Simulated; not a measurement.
Theory: DFT PBE, scalar-relativistic, plane waves, PAW. All cells share a 420 eV cutoff and Γ-centred k meshes spaced at most about 0.3 Å⁻¹ (about 0.25 or finer for metals, 2π included). No spin polarisation.

All energies are static (0 K, no zero-point motion).

Question: Which of these relaxed structures of Sc2InAs3 is the lowest in energy?
A.

```cif
data_structure
_symmetry_space_group_name_H-M 'R-3m:H'
_symmetry_Int_Tables_number 166
_cell_length_a 5.4623
_cell_length_b 5.4623
_cell_length_c 15.3409
_cell_angle_alpha 90.000
_cell_angle_beta 90.000
_cell_angle_gamma 120.000
_cell_volume 396.41
loop_
_atom_site_label
_atom_site_type_symbol
_atom_site_symmetry_multiplicity
_atom_site_Wyckoff_symbol
_atom_site_fract_x
_atom_site_fract_y
_atom_site_fract_z
_atom_site_occupancy
Sc1 Sc 6 c 0.33333 0.66667 0.26971 1
In1 In 3 a 0.00000 0.00000 0.00000 1
As1 As 9 d 0.33333 0.16667 0.16667 1
```

B.

```cif
data_structure
_symmetry_space_group_name_H-M 'Cmmm'
_symmetry_Int_Tables_number 65
_cell_length_a 7.9690
_cell_length_b 8.8324
_cell_length_c 3.8901
_cell_angle_alpha 90.000
_cell_angle_beta 90.000
_cell_angle_gamma 90.000
_cell_volume 273.80
loop_
_atom_site_label
_atom_site_type_symbol
_atom_site_symmetry_multiplicity
_atom_site_Wyckoff_symbol
_atom_site_fract_x
_atom_site_fract_y
_atom_site_fract_z
_atom_site_occupancy
Sc1 Sc 4 e 0.25000 0.25000 0.00000 1
In1 In 2 a 0.00000 0.00000 0.00000 1
As1 As 4 j 0.50000 0.23982 0.50000 1
As2 As 2 b 0.50000 0.00000 0.00000 1
```

Answer: B. The other, A, lies 0.43 eV/atom higher. Forms: B Cmmm; A R-3m. Counting As atoms around In and Sc (those within 1.25 times the shortest such distance or 1.15 times the sum of covalent radii, 1.27 where that leaves under three; a plus sign parts nearer from farther groups): B has Sc 6, In 4; A has Sc 6+3, In 6. Both come from invented guesses. The lowest form computed isn't among them: it has space group P6_3/mcm (No. 193), 22.2 Å³/atom and lies 255 meV/atom below the best shown.

Cells relaxed within their symmetry can be saddle points. Some types were kept out of the candidates beforehand, so the set may lack a known form.
